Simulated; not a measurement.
Theory: DFT PBE, scalar-relativistic, plane waves, PAW. All cells share a 420 eV cutoff and Γ-centred k meshes spaced about 0.3 Å⁻¹ or finer (0.25 for metals, 2π included). These runs have no spin polarisation.

A search over trial structures of TaNb2O5 gave this relaxed cell.

```
CELL_PARAMETERS angstrom
4.56409 -2.09533 0.01490
4.56409 2.09533 0.01490
-4.49824 0.00000 4.89318
ATOMIC_POSITIONS crystal
Ta 0.00000 0.00000 0.00000
Nb 0.18792 0.18792 0.59859
Nb 0.81208 0.81208 0.40141
O 0.50000 0.50000 0.00000
O 0.69820 0.69820 0.61364
O 0.30180 0.30180 0.38636
O 0.90639 0.90639 0.19454
O 0.09361 0.09361 0.80546
```

Wave vectors count in units of this cell's reciprocal vectors.

**Question.** Is this structure dynamically stable, and if not, what does it turn into?

**Answer.** No. The phonons on a 2×2×2 q mesh of the computed 8-atom cell go imaginary, to 156i cm⁻¹ at q = (0.00, -0.50, -0.50). (Phonon run: 10×10×6 k mesh, Gaussian smearing of 0.10 eV.) With atoms moved at random and symmetry off, it falls by 14 meV/atom into Cm (No. 8). Conventional cell: a = 9.463 Å, b = 4.148 Å, c = 6.480 Å, β = 131.5°. Ta has 6 O at 1.98–2.21 Å, 1 Nb at 2.72 Å, 2 Nb at 2.90 Å and 3 Nb at 3.24–3.28 Å; Nb on its first site is surrounded by 6 O at 2.00–2.27 Å, 2 Ta at 2.90 Å, 3 Nb at 2.96–2.98 Å and 1 Ta at 3.24 Å; around Nb on its second site lie 6 O at 2.10–2.30 Å, 1 Ta at 2.72 Å, 3 Nb at 2.96–2.98 Å and 2 Ta at 3.28 Å; around O on its first site lie 2 Ta at 2.09 Å and 2 Nb at 2.27–2.30 Å; 4 more sites not described.

```
CELL_PARAMETERS angstrom
4.73163 -2.07389 0.00000
4.73163 2.07389 0.00000
-4.29670 0.00000 4.85060
ATOMIC_POSITIONS crystal
Ta 0.02070 0.02070 0.03940
Nb 0.79768 0.79768 0.38732
Nb 0.18387 0.18387 0.57807
O 0.49109 0.49109 0.98887
O 0.31556 0.31556 0.39011
O 0.72506 0.72506 0.64578
O 0.06435 0.06435 0.76830
O 0.90302 0.90302 0.20216
```

These runs have no spin–orbit coupling, which can matter for Ta. An odd number of electrons in the primitive cell allows no gap without spin; a larger cell or a magnetic state could open one. Phonons of metals hang on the k mesh and the smearing.

Wall times, where recorded: PBE cell relaxation (2 runs, 8 atoms), 3 to 5.7 min each on one thread; PBE phonon run, 58 min on 3 threads. They ran on Intel Xeon at 2.7 GHz. Launch command of the longest: `dft run input.yaml --threads 3 --pin off --max-ram 7680MiB --backend cpu --events-out ev --progress --plain --runs-dir out`. The times give a sense of scale, and aren't a controlled comparison. The hosts were shared with other jobs. The program was a development build.
